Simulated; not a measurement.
La3ScN4, ordered on the wurtzite lattice (P3m1) with 8 atoms a cell at its r2SCAN geometry, run at 4 levels of theory. No magnetic order and no zero-point or thermal motion; the cell was built from a prototype and may be hypothetical.

The PBE+SOC input:
```yaml
crystal:
  lattice:
    - [4.0020842697, 0.0, 0.0]
    - [-2.0010421348, 3.4659066456, 0.0]
    - [0.0, 0.0, 11.5790176311]
  atoms:
    - { symbol: Sc, position: [0.3333333333, 0.6666666667, -0.0031030021] }
    - { symbol: La, position: [0.3333333333, 0.6666666667, 0.4906060338] }
    - { symbol: La, position: [0.6666666667, 0.3333333333, 0.2176624089] }
    - { symbol: La, position: [0.6666666667, 0.3333333333, 0.7582925523] }
    - { symbol: "N", position: [0.3333333333, 0.6666666667, 0.1699826003] }
    - { symbol: "N", position: [0.3333333333, 0.6666666667, 0.7069695688] }
    - { symbol: "N", position: [0.6666666667, 0.3333333333, 0.4366624771] }
    - { symbol: "N", position: [0.6666666667, 0.3333333333, 0.9729273609] }
kpoints:
  mp_grid: { grid: [12, 12, 2] }
  band_path:
    path:
      - [0.0, 0.0, 0.0]
      - [0.5, 0.0, 0.0]
      - [0.3333333333, 0.3333333333, 0.0]
      - [0.0, 0.0, 0.5]
      - [0.5, 0.0, 0.5]
      - [0.3333333333, 0.3333333333, 0.5]
    npoints: 1
hamiltonian:
  xc: pbe
scf:
  occupations: { method: fixed }
  n_extra_bands: 12
magnetization:
  noncollinear: true
  spin_orbit: true
output:
  forces: true
  stress: true
  eigenvalues: true
  write_density: true
  write_potential: true
  elf: true
  volumetric_format: npy
```

Main results, then, where recorded, the levels near the gap in eV from the Fermi energy (columns number the bands from 0), one row a point of the path (Γ, M, K, A, L, H):
```
Crystal: 8 atoms, lattice volume = 160.611 Å³
Symmetry: 6 space group operations + 6 with time reversal
Magnetic group: BNS 156.50 (UNI 1280)
```
```
Basis set: ecut = 420 eV, 3159 PW (Γ)
k-points: 38 of 288 (time reversal used)
SCF converged after 12 iterations
Free energy (F): -22448.680296 eV
Fermi energy:    9.329060 eV
--- Forces (eV/Å), atoms counted from 1 ---
  atom   1  Sc      0.00000      0.00000    -0.08818
  atom   2  La      0.00000      0.00000      0.02160
  atom   3  La      0.00000      0.00000      0.00554
  atom   4  La      0.00000      0.00000      0.02861
  atom   5  N       0.00000      0.00000      0.07213
  atom   6  N       0.00000      0.00000    -0.02755
  atom   7  N       0.00000      0.00000    -0.02567
  atom   8  N       0.00000      0.00000      0.01349
--- Stress (GPa, compression-positive) ---
        0.483599       0.000000       0.000000
        0.000000       0.483599       0.000000
        0.000000       0.000000       0.617580
  P = ⅓ Tr σ = 0.5283 GPa (5.283 kbar)
```
```tsv
band_56	band_57	band_58	band_59	band_60	band_61	band_62	band_63	band_64	band_65	band_66	band_67	band_68	band_69
-1.621	-1.621	-1.574	-1.574	-1.438	-1.438	-0.626	-0.626	1.338	1.338	2.490	2.490	2.677	2.677
-0.742	-0.742	-0.697	-0.697	-0.371	-0.371	-0.231	-0.231	1.884	1.884	2.507	2.507	2.687	2.687
-1.009	-1.007	-0.751	-0.678	-0.673	-0.552	-0.147	-0.111	1.748	1.757	2.246	2.273	2.363	2.385
-1.668	-1.668	-1.635	-1.635	-1.211	-1.211	-1.149	-1.149	1.737	1.737	2.016	2.016	2.897	2.897
-0.787	-0.787	-0.659	-0.659	-0.488	-0.488	-0.264	-0.264	2.175	2.175	2.325	2.325	2.624	2.624
-1.086	-0.969	-0.968	-0.934	-0.902	-0.893	-0.035	0.000	1.807	1.821	2.019	2.032	2.641	2.654
```

PBE+SOC gives an indirect gap of 1.34 eV, from H to Γ; the least direct gap is 1.81 eV at H.

Question: Another run on the same cell gave
```
Basis set: ecut = 500 eV, 4117 PW (Γ)
k-points: 38 of 288 (time reversal used)
SCF converged after 9 iterations
Free energy (F): -22486.143274 eV
Fermi energy:    9.210761 eV
--- Forces (eV/Å), atoms counted from 1 ---
  atom   1  Sc      0.00000      0.00000    -0.00456
  atom   2  La      0.00000      0.00000    -0.00001
  atom   3  La      0.00000      0.00000    -0.00123
  atom   4  La      0.00000      0.00000    -0.00062
  atom   5  N       0.00000      0.00000      0.00430
  atom   6  N       0.00000      0.00000      0.00049
  atom   7  N       0.00000      0.00000    -0.00025
  atom   8  N       0.00000      0.00000      0.00188
--- Stress (GPa, compression-positive) ---
        0.002011       0.000000       0.000000
        0.000000       0.002011       0.000000
        0.000000       0.000000       0.004547
  P = ⅓ Tr σ = 0.0029 GPa (0.029 kbar)
```
```tsv
band_28	band_29	band_30	band_31	band_32	band_33	band_34
-1.651	-1.651	-1.481	-0.626	1.695	2.853	3.051
-0.744	-0.719	-0.315	-0.294	2.176	2.848	3.030
-1.015	-0.684	-0.640	-0.118	2.031	2.576	2.643
-1.709	-1.709	-1.220	-1.147	2.076	2.366	3.290
-0.803	-0.679	-0.470	-0.287	2.485	2.635	2.981
-0.984	-0.975	-0.961	0.000	2.106	2.293	2.980
```
Which level of theory and mesh gave it?

Answer: It is r2SCAN, on 12×12×2; the blocks that differ from the first input, but for the band path:
```yaml
hamiltonian:
  xc: r2scan
scf:
  occupations: { method: fixed }
  n_extra_bands: 6
```
(magnetization left out)
r2SCAN gives an indirect gap of 1.69 eV, from H to Γ; the least direct gap is 2.11 eV at H. The mean stress is close to zero (0.00 GPa).

HSE06. Against the first input these blocks differ (the band path and keys that only write files left aside):
```yaml
kpoints:
  mp_grid: { grid: [6, 6, 2] }
hamiltonian:
  xc: hse06
scf:
  occupations: { method: fixed }
  n_extra_bands: 6
```
(magnetization left out)

```
Basis set: ecut = 420 eV, 3159 PW (Γ)
k-points: 14 of 72 (time reversal used)
Exchange kernel: α = 0.2500, screened, ω = 0.2079 Å⁻¹, Wigner–Seitz truncation, v(0) = 1046.6937 eV·Å³, q-mesh 6×6×2
hybrid outer 1: dexx = +6.401e-2 eV, tail = 1.30e-4 eV
hybrid outer 2: dexx = +5.260e-6 eV, tail = 5.23e-8 eV, Δε = 5.53e-3 eV, ΔF = 1.60e-2 eV/Å
hybrid outer 3: dexx = +1.964e-9 eV, tail = 1.54e-9 eV, Δε = 9.48e-5 eV, ΔF = 2.73e-4 eV/Å
hybrid SCF converged: 3 outer / 20 inner (+5 warm-up)
Free energy (F): -22446.026727 eV
Fermi energy:    8.704254 eV
--- Forces (eV/Å), atoms counted from 1 ---
  atom   1  Sc      0.00000      0.00000      0.19150
  atom   2  La      0.00000      0.00000      0.00620
  atom   3  La      0.00000      0.00000    -0.06497
  atom   4  La      0.00000      0.00000      0.03215
  atom   5  N       0.00000      0.00000    -0.03436
  atom   6  N       0.00000      0.00000    -0.01081
  atom   7  N       0.00000      0.00000      0.00880
  atom   8  N       0.00000      0.00000    -0.12846
--- Stress (GPa, compression-positive) ---
       -0.848943       0.000000       0.000000
        0.000000      -0.848943       0.000000
        0.000000       0.000000      -1.029702
  P = ⅓ Tr σ = -0.9092 GPa (-9.092 kbar)
```
```tsv
band_28	band_29	band_30	band_31	band_32	band_33	band_34
-1.696	-1.696	-1.498	-0.668	2.387	3.828	4.007
-0.719	-0.686	-0.286	-0.270	2.878	3.736	3.938
-1.010	-0.656	-0.619	-0.126	2.768	3.352	3.395
-1.748	-1.748	-1.279	-1.212	2.825	3.184	4.309
-0.807	-0.665	-0.458	-0.257	3.257	3.448	3.899
-0.999	-0.975	-0.940	0.000	2.886	2.981	3.794
```

With HSE06 the valence top lies at H and the conduction bottom at Γ, 2.39 eV higher; the smallest vertical gap, at H, is 2.89 eV. With the atoms held, the mean pressure is -0.9 GPa (compression positive). (The program warns that its thresholds are loose for a hybrid's stress.)

Question: In the first input these blocks are replaced (the band path and keys that only write files left aside):
```yaml
kpoints:
  mp_grid: { grid: [6, 6, 2] }
hamiltonian:
  xc: pbe0
scf:
  occupations: { method: fixed }
  n_extra_bands: 6
```
(magnetization left out)
What comes out?

Answer:
```
Basis set: ecut = 420 eV, 3159 PW (Γ)
k-points: 14 of 72 (time reversal used)
hybrid outer 1: dexx = +9.238e-2 eV, tail = 2.30e-4 eV
hybrid outer 2: dexx = +1.184e-5 eV, tail = 1.21e-7 eV, Δε = 5.68e-3 eV, ΔF = 1.56e-2 eV/Å
hybrid outer 3: dexx = +4.257e-9 eV, tail = 2.55e-9 eV, Δε = 9.66e-5 eV, ΔF = 2.40e-4 eV/Å
hybrid SCF converged: 3 outer / 19 inner (+5 warm-up)
Free energy (F): -22443.186388 eV
Fermi energy:    8.324973 eV
--- Forces (eV/Å), atoms counted from 1 ---
  atom   1  Sc      0.00000      0.00000      0.20335
  atom   2  La      0.00000      0.00000      0.00478
  atom   3  La      0.00000      0.00000    -0.06415
  atom   4  La      0.00000      0.00000      0.03070
  atom   5  N       0.00000      0.00000    -0.04228
  atom   6  N       0.00000      0.00000    -0.01274
  atom   7  N       0.00000      0.00000      0.00978
  atom   8  N       0.00000      0.00000    -0.12937
--- Stress (GPa, compression-positive) ---
       -0.745074       0.000000       0.000000
        0.000000      -0.745074       0.000000
        0.000000       0.000000      -0.989121
  P = ⅓ Tr σ = -0.8264 GPa (-8.264 kbar)
```
```tsv
band_28	band_29	band_30	band_31	band_32	band_33	band_34
-1.706	-1.706	-1.496	-0.670	3.080	4.551	4.729
-0.716	-0.672	-0.276	-0.265	3.600	4.475	4.669
-1.001	-0.645	-0.622	-0.129	3.484	4.073	4.121
-1.759	-1.759	-1.292	-1.220	3.528	3.892	5.072
-0.805	-0.659	-0.453	-0.253	3.985	4.174	4.643
-1.011	-0.965	-0.936	0.000	3.609	3.692	4.527
```
With PBE0 the valence top lies at H and the conduction bottom at Γ, 3.08 eV higher; the smallest vertical gap, at H, is 3.61 eV. With the atoms held, the mean pressure is -0.8 GPa (compression positive). The stress of a hybrid is loosely converged here.

Small level splittings and stresses of the hybrids carry the error of their coarser meshes.

Totals of different functionals, or with and without spin-orbit coupling, can't be compared.

Only the levels marked +SOC include spin-orbit coupling.

The meshes of the hybrids are coarse, so their gaps aren't converged to the digits shown.

Time and hardware: 7 timed runs behind this (inputs of 8 atoms) took 6.3 to 96 s of wall time each (median 34 s), on 4 threads of Arm Neoverse V2 or Intel Xeon 6975P-C (Granite Rapids). Of these: PBE band structure, 6.3 s; r2SCAN single point, 7.1 s; r2SCAN relaxation, 20 s; PBE relaxation, 34 s; PBE0 single point, 95 s; HSE06 single point, 96 s. Launch command: `dft run input.yaml --threads 4 --pin off --max-ram 6451MiB --backend cpu --events-out ev --progress --plain --runs-dir out`. The times give a sense of scale, and aren't a controlled comparison. The hosts were shared, and the program was a development build.
